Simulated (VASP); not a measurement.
Wanted: the native input for a VASP 6.6.1 run.

| Quantity | Value |
| --- | --- |
| Task | single point |
| Functional | PBE |
| Potentials or basis | VASP PAW PBE potentials, release 64 (N, P, Ga_d) |
| Cutoff | 520 eV |
| k mesh | 12 × 12 × 4 |
| Occupations | fermi-dirac, width 0.02 eV |
| Spin | no spin polarisation |
| Dipole correction | no |
| Further INCAR settings | ALGO = Fast; EDIFF = 1e-06; NBANDS = 26 |

The structure of Ga2PN lies in POSCAR:

```
Ga2PN
1.0
    3.6471660902      0.0000000000      0.0000000000
   -1.8235830451      3.1585384859      0.0000000000
    0.0000000000      0.0000000000      6.0586508717
N P Ga
1 1 2
Direct
    0.6666666667      0.3333333333     -0.0061266255
    0.3333333333      0.6666666667      0.5004601985
    0.6666666667      0.3333333333      0.6623135056
    0.3333333333      0.6666666667      0.0933529214
```

The cell was built by a generator and needn't be a form met in nature.

The cell isn't the ideal one: hydrostatic strain +3.8%.

The input as run:

INCAR

```
PREC = Accurate ; ENCUT = 520
EDIFF = 1E-6 ; ISMEAR = -1
SIGMA = 0.02 ; LREAL = F
LASPH = T ; NELM = 100
ALGO = Fast ; ISIF = 2
LWAVE = F ; LCHARG = F
GGA = PE ; NBANDS = 26
```

KPOINTS

```
regular mesh
0
Gamma
  12 12 4
```

Potentials or basis: VASP PAW PBE potentials, release 64 (N, P, Ga_d).

Command:

```console
$ cat potpaw_PBE.64/N/POTCAR potpaw_PBE.64/P/POTCAR potpaw_PBE.64/Ga_d/POTCAR > POTCAR
$ mpirun -np 1 vasp_std > vasp.out
```

Results of the run:

```
Pressure               : -6.5 GPa
Largest force          : 0.107 eV/Å
Band gap on the k mesh : none (metal or under the smearing width)
```

Run time: 110 s on 1 thread of Intel(R) Xeon(R) Platinum 8488C (Sapphire Rapids) (shared host), peak memory 0.26 GiB.
